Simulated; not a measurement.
**AcClO (PbFCl type): equation of state and elastic constants**

An exercise on one series of results from a longer session: the logs are not shown, and one member is left open.

Program: an electronic-structure code. Level of theory: DFT PBE, scalar-relativistic, plane waves, PAW. These are calculated values, not measurements.

2 further runs of the same task are left out: 2 that didn't finish.

## The structure to begin with

Symmetry: P4/nmm, No. 129, tetragonal system. The conventional cell has a = 4.273 Å, b = 4.273 Å, c = 7.176 Å, α = 90.00°, β = 90.00°, γ = 90.00°. Ac (site symmetry 4mm) is surrounded by 4 O at 2.48 Å and 5 Cl at 3.26 to 3.32 Å. O (site symmetry -4m2) has 4 Ac at 2.48 Å as nearest neighbours. Cl (site symmetry 4mm) has 5 Ac at 3.26 to 3.32 Å as nearest neighbours.

Structure file:

```cif
data_structure
_symmetry_space_group_name_H-M 'P 1'
_symmetry_Int_Tables_number 1
_cell_length_a 4.2732
_cell_length_b 4.2732
_cell_length_c 7.1765
_cell_angle_alpha 90.000
_cell_angle_beta 90.000
_cell_angle_gamma 90.000
_cell_volume 131.05
loop_
_atom_site_label
_atom_site_type_symbol
_atom_site_fract_x
_atom_site_fract_y
_atom_site_fract_z
_atom_site_occupancy
Ac1 Ac 0.50000 0.00000 0.17670 1
Ac2 Ac 0.00000 0.50000 0.82330 1
O1 O 0.00000 0.00000 0.00000 1
O2 O 0.50000 0.50000 0.00000 1
Cl1 Cl 0.50000 0.00000 0.63104 1
Cl2 Cl 0.00000 0.50000 0.36896 1
```

This cell comes from an earlier session at PBE: 21.841 Å³/atom at 0.01 GPa, on a 6×6×4 mesh.

Volume factors to run: 0.980, 1.020, 0.960, 1.040, 1.070, 1.100, 0.945.

Set-up of the first run:

Input file input.yaml:

```yaml
crystal:
  lattice:
    - [4.2445374163, 0.0, 0.0]
    - [0.0, 4.2445374163, 0.0]
    - [0.0, 0.0, 7.1283293204]
  atoms:
    - { symbol: Ac, position: [0.5, 0.0, 0.1767035211] }
    - { symbol: Ac, position: [0.0, 0.5, 0.8232964789] }
    - { symbol: O, position: [0.0, 0.0, 0.0] }
    - { symbol: O, position: [0.5, 0.5, 0.0] }
    - { symbol: Cl, position: [0.5, 0.0, 0.6310391187] }
    - { symbol: Cl, position: [0.0, 0.5, 0.3689608813] }
basis:
  ecutwfc: 600
  ecutrho_ratio: 5
kpoints:
  mp_grid: { grid: [6, 6, 4] }
hamiltonian:
  xc: pbe
scf:
  occupations: { method: gaussian, width: 0.05 }
output:
  forces: true
  stress: true
  eigenvalues: true
relax:
  f_tol: 0.01
  max_steps: 40
  cell: { stress_tol: 0.1, fix: [volume] }
```

Command:

```
dft run input.yaml --threads 4 --pin off --max-ram 8192MiB --backend cpu --events-out ev --progress --plain --runs-dir out
```

Steps of the session up to this table: At 0.980 of the relaxed volume; Volume × 1.020; Scaling the volume by 0.960; Scaling the volume by 1.040; Volume × 1.070; Scaling the volume by 1.100; Volume × 0.945.

One table of the session follows, with a row left open; its other results are not shown here.

It belongs to the step «The fit». 

| volume (Å³/atom) | energy (meV/atom) | pressure (GPa) | gap (eV) |
| --- | --- | --- | --- |
| 20.640 | 14.92 | 4.21 | 4.20 |
| 20.967 | ? | ? | ? |
| 21.404 | 1.84 | 1.37 | 4.37 |
| 21.841 | 0.00 | 0.01 | 4.46 |
| 22.278 | 1.60 | -1.17 | 4.55 |
| 22.715 | 6.10 | -2.14 | 4.63 |
| 23.370 | 16.65 | -2.90 | 4.64 |
| 24.025 | 27.78 | -2.27 | 4.57 |

Q: Estimate the row for volume (Å³/atom) = 20.967 from the others.

Worked estimate for «energy (meV/atom)». A straight line through the neighbours (20.640, 14.92) and (21.404, 1.84) gives 14.92 + (1.84 − 14.92) × (20.967 − 20.640) / (21.404 − 20.640) = 9.32; a parabola fitted to 3 rows on both sides gives 7.79.

The run gave: energy (meV/atom): 7.65; pressure (GPa): 2.92; gap (eV): 4.28. In «energy (meV/atom)» the line misses by +1.67 and the parabola by +0.14.

Wall-clock times with 6 atoms in the input, where recorded: PBE single point, 28 s; PBE fixed-volume relaxation (7 runs), 19 to 38 s each; PBE elastic-constant run, 4.4 min. They ran on 4 threads of Intel Xeon Platinum 8375C (Ice Lake). Each time covers all that its run computed. The hosts were shared, so the times are rough. The program was a development build.
